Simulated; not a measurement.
# SiGe2, before and after

This trial cell of SiGe2 was written down by chemical analogy (I4_1/amd, No. 141). Its size is a guess.

start.cif

```cif
data_structure
_symmetry_space_group_name_H-M 'I4_1/amd:1'
_symmetry_Int_Tables_number 141
_cell_length_a 3.9400
_cell_length_b 3.9400
_cell_length_c 16.7100
_cell_angle_alpha 90.000
_cell_angle_beta 90.000
_cell_angle_gamma 90.000
_cell_volume 259.40
loop_
_atom_site_label
_atom_site_type_symbol
_atom_site_symmetry_multiplicity
_atom_site_Wyckoff_symbol
_atom_site_fract_x
_atom_site_fract_y
_atom_site_fract_z
_atom_site_occupancy
Si1 Si 4 a 0.00000 0.50000 0.25000 1
Ge1 Ge 8 e 0.00000 0.00000 0.33330 1
```

These are results of DFT PBE, scalar-relativistic, plane waves, PAW, not measurements. Cutoff 420 eV, Gaussian smearing, Γ-centred meshes. Cell and atoms relax first on a coarse mesh, the cell is then made exact in the group found at 0.06 to 0.08 Å, and last on a converged mesh; the steps can't lower the symmetry of their start. No spin polarisation.

end.cif

```cif
data_structure
_symmetry_space_group_name_H-M 'I4_1/amd:1'
_symmetry_Int_Tables_number 141
_cell_length_a 3.9950
_cell_length_b 3.9950
_cell_length_c 16.9507
_cell_angle_alpha 90.000
_cell_angle_beta 90.000
_cell_angle_gamma 90.000
_cell_volume 270.53
loop_
_atom_site_label
_atom_site_type_symbol
_atom_site_symmetry_multiplicity
_atom_site_Wyckoff_symbol
_atom_site_fract_x
_atom_site_fract_y
_atom_site_fract_z
_atom_site_occupancy
Si1 Si 4 a 0.00000 0.50000 0.25000 1
Ge1 Ge 8 e 0.00000 0.00000 0.33175 1
```

The symmetry stays I4_1/amd (No. 141). The volume per atom grows by 4.3 %, from 21.6 to 22.5 Å³. The shortest distance goes from 2.41 Å (Si–Ge and Ge–Ge) to 2.43 Å (Si–Ge).

```yaml
Volume_per_atom: 22.54 Å³
Density: 4.26 g/cm³
Energy_over_the_elements: +0.017 eV/atom
Gap_on_the_12×12×12_mesh_of_the_6-atom_cell: 0.51 eV
```

Formation energies are uncorrected and refer to the elements' standard structures at the same level. The formation energy is too near zero to say whether this cell lies below the elements.

The last run used Gaussian smearing of 0.02 eV. Symmetry constrained the relaxation, so the result can be a saddle point.

Time and hardware: of two of the runs behind this (PBE cell relaxation; inputs of 6 atoms), the shorter took 88 s of wall time and the longer 6.6 min, on one thread of Intel Xeon at 2.5 GHz (Skylake/Cascade Lake). Launch command: `dft run input.yaml --threads 1 --pin off --max-ram 2560MiB --backend cpu --events-out ev --progress --plain --runs-dir out`. The hosts were shared, so the times are rough. The program was a development build.
